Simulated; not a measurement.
## What DFT gives for VO

```
V O
1.0
     0.00000    2.17775    2.17775
     2.17775    0.00000    2.17775
     2.17775    2.17775    0.00000
V O
1 1
Direct
  0.00000 0.00000 0.00000
  0.50000 0.50000 0.50000
```

Level: PBE, with U_eff = 5.91 eV on V d (all-electron-ortho-atomic projectors), collinear spin; 420 eV; 9×9×9 Γ-centred mesh; fermi-dirac occupations (width 0.1 eV); the program, fixed geometry.

Magnetic state (reached from a saved solution, and it need not be the lowest): V1 up.

- Stress: The pressure is 17.7 GPa (compression positive), so with the atoms held at these fractions the cell would first expand.
- Moments: V1 +2.76 μB of spin moment in Bader basins; net size 3.00 μB a cell.
- Electronic structure: The gap is 2.36 eV, indirect or between spins (the least direct gap found is 4.44 eV).
- Charges: Bader charges in e: V +1.49, O -1.49. In the mean V gives up most and O takes most.

Origin: a known structure type with other elements, at an estimated volume, so it need not be a known compound. Caveats: atoms or cell far from equilibrium.

Time and hardware: the run behind this (2 atoms in its input) needed 23 s on one thread (processor not recorded). The program was a development build.
